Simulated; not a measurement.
# Thickness series of a Al/LiH/Al junction, part 5 of 6

How fast does the current through Al/LiH/Al fall with each added layer? Both electrodes are Al fcc(111); the barrier is LiH rock salt(111) (Li and H faces). In the first transport cell, after relaxation, the nearest pair of electrode and barrier is Al–Li at 2.77 Å, along the normal, at the lower face and Al–H at 2.44 Å, at a slant, too long for a bond, at the upper one. A gap without bonds adds to the barrier. All share a net of side 2.835 Å, which strains the lower electrode by -0.8 % and the barrier by +0.0 %, against typed lattice constants near PBE's. The first steps treat the bulk electrodes alone.

PBE DFT, plane waves, PAW files (the session's first sound run).

So far, transmission at the Fermi level (a spin, zone mean): step 4 (transmission over a wide range of energy) 0.00385; step 5 (20 atoms, atomic planes in the barrier 4, gap between the …) 0.0741; step 6 (22 atoms, atomic planes in the barrier 6, gap between the …) 0.0170.

### Step 8. Conductance, atomic planes in the barrier 10, gap between the electrodes 14.86 Å

Level of this step: PBE DFT, plane waves, PAW files; ballistic transmission by layer matching between semi-infinite leads.

System of this step: Al/LiH/Al. The cell holds 26 atoms: 16 Al, 5 Li and 5 H. Cell: a = 2.835 Å, b = 2.835 Å, c = 61.645 Å, α = 90.0°, β = 90.0°, γ = 120.0°. Regions: left electrode, 8 atoms (8 Al); barrier, 10 atoms (5 Li and 5 H); right electrode, 8 atoms (8 Al). Vacuum lies along c.

Barrier layers are added or taken out in the middle, and the relaxed faces stay.

Input file input.yaml:

```yaml
crystal:
  lattice:
    - [2.835, 0.0, 0.0]
    - [-1.4175, 2.4551820197, 0.0]
    - [0.0, 0.0, 61.6449196932]
  atoms:
    - { symbol: Al, position: [0.66666667, 0.33333333, 0.1135535586] }
    - { symbol: Al, position: [0.0, 0.0, 0.1514508675] }
    - { symbol: Al, position: [0.33333333, 0.66666667, 0.1893481765] }
    - { symbol: Al, position: [0.66666667, 0.33333333, 0.2272454854] }
    - { symbol: Al, position: [0.0, 0.0, 0.2651427944] }
    - { symbol: Al, position: [0.33333333, 0.66666667, 0.3030401033] }
    - { symbol: Al, position: [0.66666667, 0.33333333, 0.3409374122] }
    - { symbol: Al, position: [0.0, 0.0, 0.3793499345] }
    - { symbol: Li, position: [0.0, 0.0, 0.4242620648] }
    - { symbol: H, position: [0.33333333, 0.66666667, 0.4404388679] }
    - { symbol: Li, position: [0.66666667, 0.33333333, 0.4619904264] }
    - { symbol: H, position: [0.0, 0.0, 0.4783893319] }
    - { symbol: Li, position: [0.33333333, 0.66666667, 0.4996086421] }
    - { symbol: H, position: [0.66666667, 0.33333333, 0.5159975127] }
    - { symbol: Li, position: [0.0, 0.0, 0.537216823] }
    - { symbol: H, position: [0.33333333, 0.66666667, 0.5536056936] }
    - { symbol: Li, position: [0.66666667, 0.33333333, 0.5748677156] }
    - { symbol: H, position: [0.0, 0.0, 0.5910430149] }
    - { symbol: Al, position: [0.33333333, 0.66666667, 0.6203427194] }
    - { symbol: Al, position: [0.66666667, 0.33333333, 0.6590625878] }
    - { symbol: Al, position: [0.0, 0.0, 0.6969598967] }
    - { symbol: Al, position: [0.33333333, 0.66666667, 0.7348572056] }
    - { symbol: Al, position: [0.66666667, 0.33333333, 0.7727545146] }
    - { symbol: Al, position: [0.0, 0.0, 0.8106518235] }
    - { symbol: Al, position: [0.33333333, 0.66666667, 0.8485491325] }
    - { symbol: Al, position: [0.66666667, 0.33333333, 0.8864464414] }
kpoints:
  mp_grid: { grid: [12, 12, 1] }
scf:
  occupations: { method: fermi_dirac, width: 0.1 }
  max_iter: 150
hamiltonian:
  xc: pbe
output:
  transmission:
    kmesh: [30, 30]
    e_range: [-0.26, 0.27]
    de: 0.0375
    leads: [[3, 4], [22, 23]]
```

Launch:

```sh
$ dft run input.yaml --threads 4 --pin off --max-ram 12288MiB --backend cpu --events-out ev --progress --plain --runs-dir out
```

Numbers of over 12 decimals in the logs are rounded to 6 here.

Output:

```text
[...]
Crystal: 26 atoms, lattice volume = 429.076 Å³
Basis set: ecut = 420 eV, 8451 PW (Γ)
Bands: 60, of which v1, the nominal top of the filled ones, is band 34 counted from 1 (33 counted from 0)
Symmetry: 6 space group operations
[...]
k-points: 19 of 144 (time reversal used)
[...]
channels       : 1.314444e0 a spin
[...]
slowest decay  : 0.0634 /Å at (0.3333, 0.3000)
[...]
filled         : 70.0 meV under the level at which it is neutral
    channels       : 1.301111e0 a spin
[...]
slowest decay  : 0.0670 /Å at (0.3333, 0.3000)
  junction   : crystal 0 to crystal 1, 14.48 to 45.77 Å
    transmission   : 9.409227e-4 a spin
[...]
resistance     : 9.2774e-1 Ω µm² beyond half of each lead's own
[key lines of the parts left out:]
SCF converged after 7 iterations
Free energy (F): -9705.053529 eV
Fermi energy:    4.661660 eV
```

The job ended after 59 s (4 threads of Arm Neoverse V2, shared host; peak memory 1 GiB).

One spin. Transmission, zone mean against energy, zero at the Fermi level:

```
energy (eV)  transmission, zone mean
     -0.260                   7.7e-4
     -0.223                   6.8e-4
     -0.185                   9.8e-4
     -0.147                   7.5e-4
     -0.110                   8.2e-4
     -0.072                   8.4e-4
     -0.035                   9.0e-4
      0.003                   9.4e-4
      0.040                   9.8e-4
      0.077                  0.00168
      0.115                  0.00115
      0.152                  0.00121
      0.190                  0.00128
      0.228                  0.00149
      0.265                  0.00160
```

G = 1.1e12 S/m² (1/G = 0.928 Ω µm²), 0.24 times the step before of this kind. The largest error estimate is 18 %, from the leads' distance from neutrality. In the worse lead the potential repeats within 15 meV, which the program lets pass, though it still puts 16 % of error on the junction's conductance through them.

### Step 9. Conductance, atomic planes in the barrier 12, gap between the electrodes 17.17 Å

System of this step: Al/LiH/Al. The cell holds 28 atoms: 16 Al, 6 Li and 6 H. Cell: a = 2.835 Å, b = 2.835 Å, c = 63.963 Å, α = 90.0°, β = 90.0°, γ = 120.0°. Regions: left electrode, 8 atoms (8 Al); barrier, 12 atoms (6 Li and 6 H); right electrode, 8 atoms (8 Al). Vacuum lies along c.

Barrier layers are added or taken out in the middle, and the relaxed faces stay.

Input file input.yaml:

```yaml
crystal:
  lattice:
    - [2.835, 0.0, 0.0]
    - [-1.4175, 2.4551820197, 0.0]
    - [0.0, 0.0, 63.9632729838]
  atoms:
    - { symbol: Al, position: [0.66666667, 0.33333333, 0.1094378019] }
    - { symbol: Al, position: [0.0, 0.0, 0.1459615203] }
    - { symbol: Al, position: [0.33333333, 0.66666667, 0.1824852386] }
    - { symbol: Al, position: [0.66666667, 0.33333333, 0.2190089569] }
    - { symbol: Al, position: [0.0, 0.0, 0.2555326753] }
    - { symbol: Al, position: [0.33333333, 0.66666667, 0.2920563936] }
    - { symbol: Al, position: [0.66666667, 0.33333333, 0.328580112] }
    - { symbol: Al, position: [0.0, 0.0, 0.3656003697] }
    - { symbol: Li, position: [0.0, 0.0, 0.4088846566] }
    - { symbol: H, position: [0.33333333, 0.66666667, 0.4244751304] }
    - { symbol: Li, position: [0.66666667, 0.33333333, 0.4452455512] }
    - { symbol: H, position: [0.0, 0.0, 0.4610500772] }
    - { symbol: Li, position: [0.33333333, 0.66666667, 0.481500292] }
    - { symbol: H, position: [0.66666667, 0.33333333, 0.4972951469] }
    - { symbol: Li, position: [0.0, 0.0, 0.5177453618] }
    - { symbol: H, position: [0.33333333, 0.66666667, 0.5335402167] }
    - { symbol: Li, position: [0.66666667, 0.33333333, 0.5539904315] }
    - { symbol: H, position: [0.0, 0.0, 0.5697852864] }
    - { symbol: Li, position: [0.33333333, 0.66666667, 0.5902766649] }
    - { symbol: H, position: [0.66666667, 0.33333333, 0.6058656894] }
    - { symbol: Al, position: [0.0, 0.0, 0.634103424] }
    - { symbol: Al, position: [0.33333333, 0.66666667, 0.671419888] }
    - { symbol: Al, position: [0.66666667, 0.33333333, 0.7079436064] }
    - { symbol: Al, position: [0.0, 0.0, 0.7444673247] }
    - { symbol: Al, position: [0.33333333, 0.66666667, 0.7809910431] }
    - { symbol: Al, position: [0.66666667, 0.33333333, 0.8175147614] }
    - { symbol: Al, position: [0.0, 0.0, 0.8540384797] }
    - { symbol: Al, position: [0.33333333, 0.66666667, 0.8905621981] }
kpoints:
  mp_grid: { grid: [12, 12, 1] }
scf:
  occupations: { method: fermi_dirac, width: 0.1 }
  max_iter: 150
hamiltonian:
  xc: pbe
output:
  transmission:
    kmesh: [30, 30]
    e_range: [-0.26, 0.27]
    de: 0.0375
    leads: [[3, 4], [24, 25]]
```

Output:

```text
[...]
Crystal: 28 atoms, lattice volume = 445.213 Å³
Basis set: ecut = 420 eV, 8745 PW (Γ)
Bands: 64, of which v1, the nominal top of the filled ones, is band 36 counted from 1 (35 counted from 0)
Symmetry: 6 space group operations
[...]
k-points: 19 of 144 (time reversal used)
[...]
channels       : 1.314444e0 a spin
[...]
slowest decay  : 0.0634 /Å at (0.3333, 0.3000)
[...]
filled         : 69.6 meV under the level at which it is neutral
    channels       : 1.301111e0 a spin
[...]
slowest decay  : 0.0669 /Å at (0.3333, 0.3000)
  junction   : crystal 0 to crystal 1, 14.48 to 48.09 Å
    transmission   : 2.418982e-4 a spin
[...]
resistance     : 3.5872e0 Ω µm² beyond half of each lead's own
[key lines of the parts left out:]
SCF converged after 8 iterations
Free energy (F): -9926.430027 eV
Fermi energy:    4.602482 eV
```

Elapsed: 67 s, on 4 threads; peak memory 0.97 GiB; 4.1 min of CPU time.

One spin. The transmission, zone mean by energy, zero at the Fermi level:

```
energy (eV)  transmission, zone mean
     -0.260                   2.0e-4
     -0.223                   1.6e-4
     -0.185                   2.2e-4
     -0.147                   1.8e-4
     -0.110                   2.0e-4
     -0.072                   2.1e-4
     -0.035                   2.3e-4
      0.003                   2.4e-4
      0.040                   2.6e-4
      0.077                   4.0e-4
      0.115                   3.1e-4
      0.152                   3.4e-4
      0.190                   3.7e-4
      0.228                   4.5e-4
      0.265                   5.1e-4
```

G = 2.8e11 S/m² (1/G = 3.59 Ω µm²), 0.26 times the step before of this kind. The largest error estimate is 24 %, from the leads' distance from neutrality. In the worse lead the potential repeats within 15 meV, which the program lets pass, though it still puts 14 % of error on the junction's conductance through them.

### Step 10. Comparing the runs

Times are for 4 threads of Arm Neoverse V2, shared host. The series side by side:

```
no.  gap between the electrodes (Å)  junction conductance (S/m²)  resistance-area product beyond the leads (Ω um²)  time  memory (GiB)
  1                             7.9                      8.37e13                                           0.01126  48 s          0.70
  2                           10.22                      1.93e13                                           0.05118  52 s          0.81
  3                           12.54                      4.45e12                                            0.2240  55 s          0.84
  4                           14.86                      1.08e12                                            0.9277  59 s           1.0
  5                           17.17                      2.79e11                                             3.587  67 s          0.97
```

The runs together. Transmission, zone mean against energy, zero at the Fermi level:

```
energy (eV)     7.9   10.22    12.54    14.86   17.17
     -0.260  0.0658  0.0142  0.00315   7.7e-4  2.0e-4
     -0.223  0.0669  0.0145  0.00310   6.8e-4  1.6e-4
     -0.185  0.0686  0.0158  0.00407   9.8e-4  2.2e-4
     -0.147  0.0696  0.0153  0.00333   7.5e-4  1.8e-4
     -0.110  0.0706  0.0158  0.00353   8.2e-4  2.0e-4
     -0.072  0.0719  0.0161  0.00360   8.4e-4  2.1e-4
     -0.035  0.0737  0.0167  0.00379   9.0e-4  2.3e-4
      0.003  0.0741  0.0170  0.00391   9.4e-4  2.4e-4
      0.040  0.0784  0.0177  0.00407   9.8e-4  2.6e-4
      0.077  0.0790  0.0202  0.00704  0.00168  4.0e-4
      0.115  0.0805  0.0190  0.00453  0.00115  3.1e-4
      0.152  0.0806  0.0193  0.00468  0.00121  3.4e-4
      0.190  0.0814  0.0196  0.00484  0.00128  3.7e-4
      0.228  0.0949  0.0226  0.00551  0.00149  4.5e-4
      0.265  0.0870  0.0217  0.00564  0.00160  5.1e-4
```

### Step 11. Decay with thickness

This step: Fit of the logarithm of the conductance against the barrier's thickness, from PBE DFT, plane waves, PAW files.

No new run: the logarithm is fitted against the thickness.

This step gave:

| Property | Result |
| --- | --- |
| decay constant of the conductance | 0.62 Å⁻¹ |
| r.m.s. misfit of ln G | 0.03 |

From the end points alone, β = ln(8.37e+13 / 2.79e+11) / 9.27 Å = 5.70 / 9.27 Å = 0.62 Å⁻¹.

(Continued in part 6 of 6.)

[Logs are printed without paths, hosts, clocks, repeated set-up lines and the standing remarks that a program may print on its own settings, such as how far it seeks lower states.]

[Hosts, paths, dates, database ids (printed as entryN), source tags and the programs' standing remarks are cut or masked in the printed files.]
